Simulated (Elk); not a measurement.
**Eigenvalues along a path: TiRh (Pm-3m)**

```
cell (Å)
  2.9537 0.0000 0.0000
  0.0000 2.9537 0.0000
  0.0000 0.0000 2.9537
atom  nuclear charge  fractional position
  1  45.00  0.0000 0.0000 0.0000
  2  22.00  0.5000 0.5000 0.5000
```

The cell is a prototype at a set volume, not relaxed; it needn't be the stable phase.

Level of theory: DFT with PBE, scalar-relativistic, in Elk 11.2.3 (with local patches); a Γ-centred 12×12×12 k mesh, Fermi–Dirac smearing of 0.054 eV, R·Kmax = 7.5, lmax = 8, sphere radii Rh 2.30, Ti 2.30 bohr, no spin polarisation. all-electron APW+lo with Dirac cores.

This run: nuclear charges 45.0 and 22.0.

Elk's basis wasn't converged run by run.

Path points, in fractions of the reciprocal vectors: Γ (0.000, 0.000, 0.000), X (0.000, 0.500, 0.000), M (0.500, 0.500, 0.000), R (0.500, 0.500, 0.500). The distance column jumps between branches of the path. Levels in eV from the Fermi level; bands 9 to 20, counted from the lowest band of the run. The gap is zero.

```
# k(1/Å) point b9 b10 b11 b12 b13 b14 b15 b16 b17 b18 b19 b20
0.000 Γ -8.29 -6.47 -6.47 -2.91 -2.91 -2.91 0.86 0.86 2.98 2.98 2.98 9.77
0.213 - -8.06 -6.37 -6.30 -2.93 -2.93 -2.84 0.67 0.94 2.60 2.60 2.87 8.95
0.425 - -7.43 -6.08 -5.82 -3.03 -3.03 -2.67 0.12 1.12 1.78 1.78 2.59 7.17
0.638 - -6.55 -5.64 -5.13 -3.14 -3.14 -2.42 -0.63 0.97 0.97 1.25 2.20 5.34
0.851 - -5.77 -5.19 -4.37 -3.21 -3.21 -2.20 -1.33 0.41 0.41 1.07 1.84 4.10
1.064 X -5.47 -4.96 -3.95 -3.23 -3.23 -2.10 -1.64 0.21 0.21 0.80 1.70 3.74
1.276 - -5.43 -4.84 -4.45 -3.39 -2.85 -2.53 -1.20 0.02 0.72 1.12 1.90 3.75
1.489 - -5.60 -5.20 -4.18 -3.75 -3.29 -2.08 -0.32 -0.16 1.56 1.64 2.33 3.73
1.702 - -5.88 -5.83 -4.14 -3.94 -3.05 -1.00 -0.23 0.54 1.75 2.50 2.82 3.58
1.915 - -6.24 -6.11 -4.42 -4.38 -1.74 -0.19 0.19 1.16 1.41 3.09 3.17 3.17
2.127 M -6.38 -6.19 -4.52 -4.52 -0.98 -0.01 0.89 0.89 1.38 2.81 3.32 3.32
2.378 - -6.21 -6.07 -4.42 -4.28 -1.88 -0.72 0.62 1.11 1.13 2.88 3.29 3.52
2.629 - -6.03 -5.65 -4.15 -3.61 -3.31 -2.24 0.28 0.69 1.10 1.92 3.21 5.15
2.879 - -6.28 -5.48 -4.61 -3.75 -3.23 -2.81 0.33 0.47 1.01 1.12 3.11 6.89
3.130 - -7.15 -5.89 -5.62 -3.34 -3.17 -2.52 0.43 0.92 1.29 1.29 3.03 8.39
3.381 - -7.98 -6.31 -6.25 -3.03 -2.96 -2.76 0.70 0.87 2.35 2.44 2.99 9.41
3.631 Γ -8.29 -6.47 -6.47 -2.91 -2.91 -2.91 0.86 0.86 2.98 2.98 2.98 9.77
3.895 - -7.95 -6.26 -6.26 -3.01 -3.01 -2.73 0.78 0.78 2.10 2.78 2.78 9.83
4.158 - -7.02 -5.69 -5.69 -3.36 -3.36 -2.59 0.71 0.71 0.92 2.30 2.30 9.84
4.421 - -5.79 -4.87 -4.87 -3.86 -3.86 -3.40 0.82 0.82 1.48 1.78 1.78 9.62
4.684 - -5.00 -4.38 -4.38 -3.96 -3.96 -3.85 0.73 0.73 1.71 1.71 3.32 9.29
4.947 - -5.16 -4.65 -4.65 -3.21 -3.21 -2.97 0.14 0.14 2.23 2.23 5.58 9.21
5.210 - -5.00 -4.77 -4.77 -2.59 -2.59 -2.39 -0.52 -0.52 2.72 2.72 7.98 9.67
5.474 R -4.80 -4.80 -4.80 -2.27 -2.27 -2.27 -0.88 -0.88 2.90 2.90 9.75 10.51
5.724 - -4.99 -4.78 -4.77 -2.76 -2.60 -2.03 -0.72 -0.45 2.66 2.82 8.46 8.61
5.975 - -5.28 -4.69 -4.69 -3.53 -3.28 -1.66 -0.43 0.11 2.01 2.64 6.61 6.74
6.226 - -5.35 -4.62 -4.49 -4.19 -3.80 -1.62 -0.12 0.39 1.06 2.54 4.80 5.17
6.476 - -5.07 -4.97 -4.64 -4.12 -3.46 -2.00 -0.03 0.15 0.39 2.40 3.04 4.11
6.727 - -5.33 -4.88 -4.49 -3.60 -2.67 -2.66 -1.08 0.27 0.30 1.48 1.96 3.77
6.978 X -5.47 -4.96 -3.95 -3.23 -3.23 -2.10 -1.64 0.21 0.21 0.80 1.70 3.74
8.482 R -4.80 -4.80 -4.80 -2.27 -2.27 -2.27 -0.88 -0.88 2.90 2.90 9.75 10.51
8.748 - -5.04 -4.78 -4.78 -3.27 -1.97 -1.97 -0.90 -0.42 2.58 2.88 8.50 8.50
9.014 - -5.60 -4.74 -4.70 -4.70 -1.13 -1.13 -0.93 -0.09 1.99 2.85 6.35 6.35
9.280 - -6.15 -5.81 -4.58 -4.58 -0.96 -0.01 0.05 0.05 1.54 2.82 4.40 4.40
9.546 M -6.38 -6.19 -4.52 -4.52 -0.98 -0.01 0.89 0.89 1.38 2.81 3.32 3.32
```

Run time: the Elk run behind this (2 atoms in its input) took 26 s of wall time on one thread of Arm Neoverse V2. Launch command: `OMP_NUM_THREADS=1 elk`. The host was shared, so the time is rough.
